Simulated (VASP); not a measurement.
# CdSe: gap renormalisation by electron-phonon coupling, 8 variants

CdSe, P6_3mc (no. 186), 4 atoms in the cell. PBE, electron-phonon self-energy by perturbation theory (Fan-Migdal and Debye-Waller); PAW potentials Cd, Se (PBE set).

| Variation | Zero-point change of the fundamental gap (meV) | Zero-point change of the direct gap (meV) | Change of the fundamental gap at 300 K (meV) | Gap without the coupling (eV) |
|---|---|---|---|---|
| as recommended | -10.6 | -10.6 | -41.9 | 0.538 |
| pseudo matrix elements (VDQ) | -10.3 | -10.3 | -39.5 | 0.538 |
| adiabatic self-energy | -10.5 | -10.5 | -41.7 | 0.538 |
| five broadenings in one run (0.005 eV shown) | -10.8 | -10.8 | -42.0 | 0.538 |
| sums over more and more bands in one run (258 bands shown, not converged) | -8.3 | -8.3 | -31.9 | 0.538 |
| acoustic sum rule applied otherwise | -10.6 | -10.6 | -41.9 | 0.538 |
| no dipole term in the potential | -7.4 | -7.4 | -31.7 | 0.538 |
| no dipole terms at all | -7.5 | -7.5 | -33.6 | 0.538 |

Limits: Runs without spin-orbit coupling miss its shifts and splittings of the bands, which are large with heavy elements; the relaxation made the cell 6 % larger than the one given; in a polar crystal the result changes slowly with the q mesh; points of the mesh where the interpolated phonons come out imaginary (near Gamma, with a small supercell) are skipped; the supercell of the potential isn't shown to be converged; the gap is that between points of the mesh, which can miss the true band edges, and the mesh isn't shown to be converged.

## Input of the first row

INCAR.step1:
```
SYSTEM = CdSe
ALGO = Normal
EDIFF = 1E-8
EDIFFG = -0.001
EFERMI = MIDGAP
ENCUT = 360
GGA = PE
IBRION = 2
ISIF = 3
ISMEAR = 0
LASPH = .TRUE.
LCHARG = .FALSE.
LREAL = .FALSE.
LWAVE = .FALSE.
NELM = 100
NSW = 60
PREC = Accurate
SIGMA = 0.01
```

INCAR.step2, as INCAR.step1 but for:
```
- EDIFFG = -0.001
- IBRION = 2
- ISIF = 3
- NSW = 60
+ LEPSILON = .TRUE.
```

INCAR.step3:
```
SYSTEM = CdSe
ALGO = Normal
EDIFF = 1E-6
EFERMI = MIDGAP
ELPH_POT_GENERATE = .TRUE.
ELPH_POT_LATTICE = 4.3803496785 0.0000000000 0.0000000000 -2.1901748393 3.7934940991 0.0000000000 0.0000000000 0.0000000000 7.1501886709
ENCUT = 360
GGA = PE
IBRION = 6
ISMEAR = 0
KPAR = 2
LASPH = .TRUE.
LCHARG = .FALSE.
LREAL = .FALSE.
LWAVE = .FALSE.
NELM = 100
NFREE = 2
NSW = 1
PHON_BORN_CHARGES = 2.28772 0.00000 0.00000 0.00000 2.28772 0.00000 0.00000 0.00000 2.40655 2.28772 0.00000 0.00000 0.00000 2.28772 0.00000 0.00000 0.00000 2.40655 -2.28772 0.00000 0.00000 0.00000 -2.28772 0.00000 0.00000 0.00000 -2.40655 -2.28772 0.00000 0.00000 0.00000 -2.28772 0.00000 0.00000 0.00000 -2.40655
PHON_DIELECTRIC = 10.36552 0.00000 0.00000 0.00000 10.36552 0.00000 0.00000 0.00000 10.07827
POTIM = 0.015
PREC = Accurate
SIGMA = 0.01
```

INCAR.step4:
```
SYSTEM = CdSe
ALGO = Normal
EDIFF = 1E-8
EFERMI = MIDGAP
ELPH_IGNORE_IMAG_PHONONS = .TRUE.
ELPH_MODE = RENORM
ELPH_NBANDS = -2
ELPH_SELFEN_DELTA = 0.01
ELPH_SELFEN_TEMPS = 0 100 200 300 400 500 600
ENCUT = 360
GGA = PE
ISMEAR = 0
KPAR = 8
LASPH = .TRUE.
LCHARG = .FALSE.
LREAL = .FALSE.
LWAVE = .FALSE.
NELM = 100
PREC = Accurate
SIGMA = 0.01
```

KPOINTS.step1:
```
k-points
0
Gamma
  8 8 5
```

KPOINTS.step2:
```
k-points
0
Gamma
  9 9 5
```

KPOINTS.step3:
```
Automatic mesh
0
Gamma
  2 2 2
  0 0 0
```

KPOINTS.step4:
```
k-points
0
Gamma
  5 5 3
```

KPOINTS_ELPH:
```
Automatic mesh
0
Gamma
  5 5 3
  0 0 0
```

POSCAR.step1:
```
CdSe
1.0
    4.3000000000      0.0000000000      0.0000000000
   -2.1500000000      3.7239092363      0.0000000000
    0.0000000000      0.0000000000      7.0200000000
Cd Se
2 2
Direct
    0.6666666667      0.3333333333      0.5000000000
    0.3333333333      0.6666666667      0.0000000000
    0.6666666667      0.3333333333      0.8850000000
    0.3333333333      0.6666666667      0.3850000000
```

POSCAR.step2:
```
Cd Se
 1.0000000000000000
     4.3803496785091092    0.0000000000000000   -0.0000000000000000
    -2.1901748392545546    3.7934940990762795    0.0000000000000000
     0.0000000000000000   -0.0000000000000000    7.1501886709056484
 Cd  Se
   2   2
Direct
  0.6666666667000031  0.3333333332999970  0.5046424055711591
  0.3333333332999970  0.6666666667000030  0.0046424055711591
  0.6666666667000031  0.3333333332999970  0.8803575944288387
  0.3333333332999970  0.6666666667000030  0.3803575944288389
```

POSCAR.step3:
```
Cd Se
 1.0000000000000000
     8.7606993570182183    0.0000000000000000    0.0000000000000000
    -4.3803496785091092    7.5869881981525591    0.0000000000000000
     0.0000000000000000    0.0000000000000000    7.1501886709056484
 Cd  Se
   8   8
Direct
  0.3333333333500016  0.1666666666499985  0.5046424055711591
  0.3333333333500016  0.6666666666499986  0.5046424055711591
  0.8333333333500017  0.1666666666499985  0.5046424055711591
  0.8333333333500017  0.6666666666499986  0.5046424055711591
  0.1666666666499985  0.3333333333500015  0.0046424055711591
  0.1666666666499985  0.8333333333500016  0.0046424055711591
  0.6666666666499985  0.3333333333500015  0.0046424055711591
  0.6666666666499985  0.8333333333500016  0.0046424055711591
  0.3333333333500016  0.1666666666499985  0.8803575944288387
  0.3333333333500016  0.6666666666499986  0.8803575944288387
  0.8333333333500017  0.1666666666499985  0.8803575944288387
  0.8333333333500017  0.6666666666499986  0.8803575944288387
  0.1666666666499985  0.3333333333500015  0.3803575944288389
  0.1666666666499985  0.8333333333500016  0.3803575944288389
  0.6666666666499985  0.3333333333500015  0.3803575944288389
  0.6666666666499985  0.8333333333500016  0.3803575944288389
```

Commands (each step's output is kept before the next begins):
```
cat potpaw_PBE.64/Cd/POTCAR potpaw_PBE.64/Se/POTCAR > POTCAR
cp INCAR.step1 INCAR
cp KPOINTS.step1 KPOINTS
cp POSCAR.step1 POSCAR
mpirun -np 8 vasp_std > vasp.out
cp CONTCAR POSCAR
cp INCAR.step2 INCAR
cp KPOINTS.step2 KPOINTS
cp POSCAR.step2 POSCAR
mpirun -np 8 vasp_std > vasp.out
cp INCAR.step3 INCAR
cp KPOINTS.step3 KPOINTS
cp POSCAR.step3 POSCAR
mpirun -np 8 vasp_std > vasp.out
cp CONTCAR_ELPH POSCAR
cp INCAR.step4 INCAR
cp KPOINTS.step4 KPOINTS
mpirun -np 8 vasp_std > vasp.out
```

Changes of the last row against the first:
```
(step 4)
+ ELPH_LR = 0
+ IFC_LR = 0
```

VASP 6.6.1 took 588 s on 8 cores (Intel Xeon Platinum 8488C (Sapphire Rapids)), a shared host.
